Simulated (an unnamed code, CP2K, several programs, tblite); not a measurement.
Energy against volume for CuGaSe₂ as one 4-atom ordering (P3m1) on the wurtzite lattice, at fixed shape and fractional coordinates, computed by several methods (PBE and r2SCAN, where shown, with plane waves in the unnamed code); the cell shown is that of r2SCAN. With free coordinates or axes held, a curve is too stiff, and on another method's shape its minimum isn't the method's own volume. It is trigonal, P3m1 (No. 156); a = 3.966 Å, c = 6.494 Å in the conventional setting, 22.12 Å³ an atom. Around Cu lie 4 Se at 2.37–2.46 Å; around Ga lie 4 Se at 2.34–2.53 Å; around Se lie 1 Cu at 2.46 Å and 3 Ga at 2.53 Å; around Se lie 1 Ga at 2.34 Å and 3 Cu at 2.37 Å. No spin polarisation and no zero-point or thermal motion; the cell was built from a prototype and may be hypothetical. Energies count from each curve's lowest point; fits are third-order Birch-Murnaghan.

```cif
data_structure
_symmetry_space_group_name_H-M 'P 1'
_symmetry_Int_Tables_number 1
_cell_length_a 3.9661
_cell_length_b 3.9661
_cell_length_c 6.4936
_cell_angle_alpha 90.000
_cell_angle_beta 90.000
_cell_angle_gamma 120.000
_cell_volume 88.46
loop_
_atom_site_label
_atom_site_type_symbol
_atom_site_fract_x
_atom_site_fract_y
_atom_site_fract_z
_atom_site_occupancy
Cu1 Cu 0.33333 0.66667 0.98027 1
Ga1 Ga 0.66667 0.33333 0.52497 1
Se1 Se 0.33333 0.66667 0.35982 1
Se2 Se 0.66667 0.33333 0.88494 1
```

**Question.** PBE/DZVP (CP2K), on the shape of the cell shown, gives

| V (Å³/atom) | E (meV/atom) |
| --- | --- |
| 19.461 | 164.57 |
| 20.788 | 63.54 |
| 22.115 | 13.72 |
| 23.442 | 0.00 |
| 24.769 | 14.02 |

What equilibrium volume and bulk modulus follow?

**Answer.** V₀ = 23.36 Å³ an atom and B₀ = 58 GPa.

r2SCAN, on the shape of its own relaxed cell:
```csv
V (Å³/atom),E (meV/atom)
20.788,18.79
21.452,4.42
22.115,0.00
22.779,4.01
23.442,15.07
```
V₀ = 22.11 Å³ an atom and B₀ = 67 GPa.

GFN2-xTB (tblite), on the shape of the cell shown, as a cluster of 72 atoms at the zone centre:
```csv
V (Å³/atom),E (meV/atom)
19.461,216.95
20.788,108.11
22.115,43.25
23.442,10.06
24.769,0.00
```
The lowest point is an end point, so the minimum isn't bracketed.

**Question.** PBE, on the shape of its own relaxed cell, gives

| V (Å³/atom) | E (meV/atom) |
| --- | --- |
| 21.598 | 16.67 |
| 22.288 | 3.96 |
| 22.977 | 0.00 |
| 23.666 | 3.39 |
| 24.356 | 12.99 |

What equilibrium volume and bulk modulus follow?

**Answer.** V₀ = 22.98 Å³ an atom and B₀ = 57 GPa.

**Question.** GFN1-xTB (tblite), on the shape of the cell shown, as a cluster of 72 atoms at the zone centre, gives
```tsv
V (Å³/atom)	E (meV/atom)
19.461	156.67
20.788	53.23
22.115	6.49
23.442	0.00
24.769	22.55
```
What equilibrium volume and bulk modulus follow?

**Answer.** V₀ = 23.02 Å³ an atom and B₀ = 67 GPa.

Wall-clock times, where recorded: PBE single point in the unnamed code (5 runs, 4 atoms), 2.6 to 2.9 s each on 2 threads; r2SCAN single point in the unnamed code (5 runs, 4 atoms), 6 to 7.8 s each on 2 threads. They ran on Intel Xeon Platinum 8488C (Sapphire Rapids). The times give a sense of scale, and aren't a controlled comparison. The hosts were shared, and the unnamed code was a development build.
